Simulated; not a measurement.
Zincblende alloy of ZnS and ZnSe (2 of 32 S sites exchanged), 64 atoms

PAW, plane waves. PBEsol relaxation of volume and atoms (shape held) at the single k point (¼, ¼, ¼) without its symmetry partners; single points on the relaxed atoms at the Γ point alone, onto which points of the small cell's zone fold. Arrangement: quasirandom. No spin–orbit coupling unless named.

Relaxed structure:

```
Zn S Se
1.0
    10.74755    0.00000    0.00000
     0.00000   10.74755    0.00000
     0.00000    0.00000   10.74755
Zn S Se
32 30 2
Cartesian
  10.7422 0.0050 0.0034
  10.7319 0.0015 5.3799
  10.7310 5.3774 0.0040
  0.0005 5.3748 5.3790
  5.4816 0.0013 0.0046
  5.3716 0.0029 5.3769
  5.3718 5.3777 0.0026
  5.3814 5.3731 5.3751
  2.6312 2.7430 0.0488
  2.6817 2.6965 5.3830
  2.6344 8.0091 10.6972
  2.6850 8.0558 5.3697
  8.0690 2.7008 10.7460
  8.0668 2.6923 5.3714
  8.0723 8.0553 0.0080
  8.0697 8.0576 5.3835
  2.6310 0.0545 2.7442
  2.6330 10.7008 8.0086
  2.6833 5.3793 2.6960
  2.6791 5.3701 8.0536
  8.0695 10.7462 2.6989
  8.0726 0.0066 8.0560
  8.0685 5.3691 2.6923
  8.0679 5.3845 8.0579
  10.7281 2.7005 2.7050
  10.7404 2.6915 8.0633
  10.7432 8.0611 2.6893
  10.7318 8.0520 8.0546
  5.3722 2.6921 2.6927
  5.4286 2.7477 8.0063
  5.4278 8.0045 2.7471
  5.3739 8.0585 8.0616
  1.3067 1.3594 1.3585
  1.3208 1.3483 6.7024
  1.3234 6.7025 1.3488
  1.3365 6.7172 6.7144
  6.7470 1.3641 1.3636
  6.7304 1.3416 6.7030
  6.7315 6.7015 1.3432
  6.7181 6.7153 6.7145
  4.0292 4.0445 1.3573
  4.0248 4.0452 6.7016
  4.0300 9.3881 6.7021
  9.4006 4.0323 1.3469
  9.4003 4.0323 6.7154
  9.4015 9.4028 1.3468
  9.4012 9.4004 6.7168
  4.0285 1.3585 4.0457
  4.0246 6.7000 4.0450
  4.0279 6.7006 9.3864
  9.3989 1.3429 4.0351
  9.3988 1.3460 9.4038
  9.4014 6.7136 4.0325
  9.3998 6.7157 9.4034
  1.3359 4.0325 4.0321
  1.3189 4.0475 9.3996
  1.3219 9.3988 4.0460
  1.3086 9.3925 9.3920
  6.7184 4.0308 4.0313
  6.7307 4.0493 9.4042
  6.7312 9.4046 4.0481
  6.7473 9.3832 9.3856
  4.0225 9.3908 1.3595
  4.0253 1.3565 9.3910
```

What are the mean bond lengths by pair (pairs within 1.2 times the sum of covalent radii, less contacts 15 % beyond the pair's median; cation–cation pairs of compounds aside; long ionic contacts are cut short by that bound)?

S–Zn 2.321 ± 0.005 Å (standard deviation, 120 bonds); Se–Zn 2.413 ± 0.003 Å (standard deviation, 8 bonds).

What gap lies between the top filled and the lowest empty level in the single points?

HSE06 3.37 eV (26 s on NVIDIA GB300).
